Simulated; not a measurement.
# Polymorphs of ScInSbP3

All numbers below come from DFT PBE, scalar-relativistic, plane waves, PAW. All cells share a 420 eV cutoff and Γ-centred k meshes spaced at most about 0.3 Å⁻¹ (about 0.25 or finer for metals, 2π included). No spin polarisation.

Formation energies are uncorrected and refer to the elements' standard structures at the same level. The references include black phosphorus.

These are static total energies at zero pressure. The comparison covers the computed candidates alone. Spin–orbit coupling, which can matter for Sb, is left out. The reference form of P is held partly by dispersion forces, which this level lacks.

Invented guesses were relaxed alike, and ends that match in structure were merged. ΔE counts from the first row. Coordination counts P or Sb atoms around In and Sc (for each partner element, those within 1.25 times its shortest distance or 1.15 times the sum of covalent radii, where it is the nearest in units of that sum or under 1.3). The ends were matched against large subsets of the Crystallography Open Database and the Materials Project, so a missing match doesn't prove that a structure is unreported.

```json
{"#": "1", "reached from": "YSiBRh3 type (P-6m2)", "type and space group": "P-6m2 (No. 187)", "atoms": "6", "Å³/atom": "22.4", "coordination": "Sc 9, In 9", "ΔE (meV/atom)": "0", "gap on mesh (eV)": "0.00", "in databases": "no match"}
{"#": "2", "reached from": "random cell", "type and space group": "P4/mmm (No. 123)", "atoms": "6", "Å³/atom": "24.0", "coordination": "Sc 6, In 6", "ΔE (meV/atom)": "189", "gap on mesh (eV)": "0.00", "in databases": "no match"}
{"#": "3", "reached from": "random cell", "type and space group": "P-6m2 (No. 187)", "atoms": "6", "Å³/atom": "23.8", "coordination": "Sc 6, In 3", "ΔE (meV/atom)": "237", "gap on mesh (eV)": "0.00", "in databases": "no match"}
{"#": "4", "reached from": "random cell", "type and space group": "P-6m2 (No. 187)", "atoms": "6", "Å³/atom": "24.0", "coordination": "Sc 5, In 3", "ΔE (meV/atom)": "516", "gap on mesh (eV)": "0.00", "in databases": "no match"}
```

The lowest: Space group P-6m2 (No. 187), hexagonal, a = 5.611 Å, c = 4.922 Å. Sc has 6 P at 2.77 Å, 3 In at 3.24 Å and 3 Sb at 3.24 Å; In is surrounded by 6 P at 3.15 Å, 3 Sc at 3.24 Å and 3 Sb at 3.24 Å; Sb has 3 In at 3.24 Å and 3 Sc at 3.24 Å; around P lie 2 P at 2.22 Å, 2 Sc at 2.77 Å and 2 In at 3.15 Å. Its energy over the elements is −0.18 eV/atom. Whether it is stable depends on the other phases of the system, which aren't compared here. An observed structure of this formula, if there is one, may be missing.

```cif
data_structure
_symmetry_space_group_name_H-M 'P-6m2'
_symmetry_Int_Tables_number 187
_cell_length_a 5.6110
_cell_length_b 5.6110
_cell_length_c 4.9219
_cell_angle_alpha 90.000
_cell_angle_beta 90.000
_cell_angle_gamma 120.000
_cell_volume 134.20
loop_
_atom_site_label
_atom_site_type_symbol
_atom_site_symmetry_multiplicity
_atom_site_Wyckoff_symbol
_atom_site_fract_x
_atom_site_fract_y
_atom_site_fract_z
_atom_site_occupancy
Sc1 Sc 1 e 0.66667 0.33333 0.00000 1
In1 In 1 c 0.33333 0.66667 0.00000 1
Sb1 Sb 1 a 0.00000 0.00000 0.00000 1
P1 P 3 k 0.92992 0.46496 0.50000 1
```

The second: Space group P4/mmm (No. 123), tetragonal, a = 5.000 Å, c = 5.761 Å. Around Sc lie 4 P at 2.50 Å and 2 Sb at 2.88 Å; In is surrounded by 2 P at 2.88 Å and 4 Sb at 3.54 Å; Sb has 2 Sc at 2.88 Å; P on a site of symmetry mmm is surrounded by 2 P at 2.50 Å and 2 Sc at 2.50 Å; 1 more site not described. Counting P or Sb atoms around In and Sc, the first has Sc 9, In 9 and the second has Sc 6, In 6. The first holds P–P units of three or more atoms (shortest 2.22 Å); in the second the shortest P–P distance is 2.50 Å, near bonding range too. Cells relaxed within their symmetry can be saddle points.

```cif
data_structure
_symmetry_space_group_name_H-M 'P4/mmm'
_symmetry_Int_Tables_number 123
_cell_length_a 5.0001
_cell_length_b 5.0001
_cell_length_c 5.7614
_cell_angle_alpha 90.000
_cell_angle_beta 90.000
_cell_angle_gamma 90.000
_cell_volume 144.04
loop_
_atom_site_label
_atom_site_type_symbol
_atom_site_symmetry_multiplicity
_atom_site_Wyckoff_symbol
_atom_site_fract_x
_atom_site_fract_y
_atom_site_fract_z
_atom_site_occupancy
Sc1 Sc 1 a 0.00000 0.00000 0.00000 1
In1 In 1 d 0.50000 0.50000 0.50000 1
Sb1 Sb 1 b 0.00000 0.00000 0.50000 1
P1 P 2 f 0.00000 0.50000 0.00000 1
P2 P 1 c 0.50000 0.50000 0.00000 1
```

Some types were kept out of the candidates beforehand, so the set may lack a known form.
